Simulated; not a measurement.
# YbS (antiNiAs): a single-point run

Aim: a sound single-point run of YbS (antiNiAs). The structure is shown as the input types it.

Program: an electronic-structure code. Level of theory: DFT PBE, scalar-relativistic, plane waves, PAW. These are calculated values, not measurements.

1 further run of the same task is left out (it didn't finish). Runs told in other sessions of the task aren't counted.

## Step 1: The system as given

The structure is hexagonal, space group P6_3/mmc (No. 194). The conventional cell has a = 3.864 Å, b = 3.864 Å, c = 6.858 Å, α = 90.00°, β = 90.00°, γ = 120.00°. Around Yb (site symmetry -6m2) lie 6 S at 2.81 Å. S (site symmetry -3m) has 6 Yb at 2.81 Å in its first shell of neighbours.

Coordinates:

```xyz
4
Lattice="3.8639 0.0000 0.0000 -1.9319 3.3462 0.0000 0.0000 0.0000 6.8583" Properties=species:S:1:pos:R:3 pbc="T T T"
Yb    0.0000    2.2308    1.7146
Yb    1.9319    1.1154    5.1438
S     0.0000    0.0000    0.0000
S     0.0000    0.0000    3.4292
```

## Step 2: The calculation

input.yaml

```yaml
crystal:
  lattice:
    - [3.863876978189, 0.0, 0.0]
    - [-1.931938489095, 3.34621562021, 0.0]
    - [0.0, 0.0, 6.8583495169]
  atoms:
    - { symbol: Yb, position: [0.3333333333333, 0.6666666666667, 0.25] }
    - { symbol: Yb, position: [0.6666666666667, 0.3333333333333, 0.75] }
    - { symbol: S, position: [0.0, 0.0, 0.0] }
    - { symbol: S, position: [0.0, 0.0, 0.5] }
basis:
  ecutwfc: "120 eV"
  ecutrho_ratio: 4
kpoints:
  mp_grid: { grid: [10, 10, 6] }
hamiltonian:
  xc: pbe
scf:
  occupations: { method: gaussian, width: 0.05 }
  max_iter: 50
output:
  forces: true
  stress: true
```

Run with:

```
dft run input.yaml --threads 2 --pin off --max-ram 2662MiB --backend cpu --events-out ev --progress --plain --runs-dir out
```

Q: Will this input give a usable result? If not, why, and what should change?

The program finished normally, with warnings (cutoff below recommended). It gives a pressure of 144 GPa, which is large; a structure far from rest gives such values too, whatever the setting.

Look at the input: basis.ecutwfc is 120 eV. The cutoff lies far under what these potentials need. The potentials' recommended cutoff is 420 eV.

To check: set basis.ecutwfc to 420.

Timing: of two timed runs behind this (inputs of 4 atoms), the shorter took 1.7 s of wall time and the longer 29 s, on 2 threads of Arm Neoverse V2. For example: PBE single point, 29 s. The hosts were shared, and the program was a development build.
